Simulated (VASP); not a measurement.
# Ir: spin susceptibility from a Zeeman field

Ir, Fm-3m (no. 225), 1 atom in the cell. PBEsol, Zeeman field on the spins; PAW potentials Ir (PBE set).

BEXT (eV): 0.005.

## Input

INCAR.step1:
```
  PREC = Accurate
  ENCUT = 600
  EDIFF = 1E-8
  NELM = 200
  ALGO = Normal
  ISMEAR = -5
  SIGMA = 0.1
  LREAL = F
  LASPH = T
  LMAXMIX = 4
  LORBIT = 11
  LWAVE = F
  LCHARG = T
  GGA = PS
  ISPIN = 2
  MAGMOM = 1*0
  NBANDS = 12
```

INCAR.step2, as INCAR.step1 but for:
```
- LCHARG = T
+ LCHARG = F
+ BEXT = -0.005
+ ICHARG = 11
```

INCAR.step3, as INCAR.step2 but for:
```
- BEXT = -0.005
+ BEXT = 0.005
```

INCAR.step4, as INCAR.step3 but for:
```
- BEXT = 0.005
- ICHARG = 11
+ BEXT = -0.005
+ ICHARG = 1
```

INCAR.step5, as INCAR.step4 but for:
```
- BEXT = -0.005
+ BEXT = 0.005
```

KPOINTS:
```
Automatic mesh
0
Gamma
  38 38 38
  0 0 0
```

POSCAR:
```
Ir
1.0
    0.0000000000      1.9156000000      1.9156000000
    1.9156000000      0.0000000000      1.9156000000
    1.9156000000      1.9156000000      0.0000000000
Ir
1
Direct
    0.0000000000      0.0000000000      0.0000000000
```

Commands (each step's output is kept before the next begins):
```
cat potpaw_PBE.64/Ir/POTCAR > POTCAR
cp INCAR.step1 INCAR
mpirun -np 4 vasp_std > vasp.out
cp INCAR.step2 INCAR
mpirun -np 4 vasp_std > vasp.out
cp INCAR.step3 INCAR
mpirun -np 4 vasp_std > vasp.out
cp INCAR.step4 INCAR
mpirun -np 4 vasp_std > vasp.out
cp INCAR.step5 INCAR
mpirun -np 4 vasp_std > vasp.out
```

## Result

- Spin response (muB per atom per eV): 1.29
- Stoner enhancement: 1.44
- Spin susceptibility (1e-6 emu per mole of atoms): 42

Spin moment in the field:

| BEXT (eV) | Density fixed (muB) | Density relaxed (muB) |
|---|---|---|
| -0.005 | 0.0045 | 0.0064 |
| 0.005 | -0.0045 | -0.0064 |

BEXT raises the spin-up levels and lowers the spin-down ones by its value.

Limits: Spin-orbit coupling isn't included.

VASP 6.6.1 took 263 s on 4 cores (Intel Xeon 6975P-C (Granite Rapids)), a shared host.
